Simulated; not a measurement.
The cell is SbBi (buckled honeycomb monolayer); cell and atoms were relaxed with r2SCAN. The sheet's in-plane cell has a = 4.214 Å, b = 4.214 Å (γ = 120.0°), and its outermost atoms lie 1.66 Å apart along the normal. Around Sb lie 3 Bi at 2.94 Å; around Bi lie 3 Sb at 2.94 Å.

4 runs of the program on this cell differ in the functional (and in the settings that go with it). Levels are in eV from each run's valence top; v1 is the last filled band, c1 the first empty one.

Run A, mean stress -0.5 N/m (compression positive):
```
point      v5     v3     v1    c1    c2    c3
    Γ  -13.59  -0.73   0.00  2.31  4.07  4.07
    M  -11.77  -3.48  -1.76  2.81  3.75  4.95
    K  -11.35  -3.87  -2.09  2.76  4.90  4.93
```

Run B, mean stress -0.1 N/m (compression positive):
```
point      v5     v3     v1    c1    c2    c3
    Γ  -12.44  -0.62   0.00  1.35  2.93  2.93
    M  -10.83  -3.11  -1.56  1.81  2.69  3.74
    K  -10.47  -3.47  -1.84  1.75  3.72  3.77
```

Run C, mean stress -1.1 N/m (compression positive):
```
point      v5     v3     v1    c1    c2    c3
    Γ  -12.06  -0.63   0.00  0.94  2.71  2.71
    M  -10.57  -3.04  -1.50  1.50  2.38  3.44
    K  -10.25  -3.37  -1.80  1.47  3.36  3.37
```

Run D, mean stress +0.4 N/m (compression positive):
```
point      v5     v3     v1    c1    c2    c3
    Γ  -11.99  -0.63   0.00  1.02  2.74  2.74
    M  -10.48  -3.03  -1.50  1.55  2.42  3.48
    K  -10.16  -3.37  -1.80  1.52  3.40  3.42
```

Problem. Match the runs to LDA, PBE, r2SCAN, r2SCAN0.

Solution. A is r2SCAN0, B is r2SCAN, C is LDA, D is PBE. In order of the gap: LDA 0.94, PBE 1.02, r2SCAN 1.35, r2SCAN0 2.31 eV. The stress vanishes for r2SCAN, which relaxed the cell.

No spin polarisation. The prototype was imposed, so other structures may be more stable.

Spin-orbit coupling is left out; in compounds of Pb, Bi, Tl or Hg it can lower a gap by up to about 1 eV, split its edges or invert the bands.

The program warns that its thresholds are loose for a hybrid's stress.

The meshes of the hybrids are coarse, so their gaps aren't converged to the digits shown.

Wall time of the runs with 2 atoms in the input: LDA single point, 6.6 s on 2 threads; PBE band structure, 9.7 s on 2 threads; r2SCAN single point, 17 s on 2 threads; r2SCAN relaxation, 35 s on one NVIDIA H100 GPU, with 2 threads; PBE relaxation, 45 s on one NVIDIA H100 GPU, with 2 threads; r2SCAN0 single point, 76 s on one NVIDIA H100 GPU, with 2 threads. They ran on 2 threads of AMD EPYC 7R13 (Zen 3), plus one NVIDIA H100 GPU for 3 of the runs. This isn't a like-for-like benchmark. The hosts were shared, and the program was a development build.
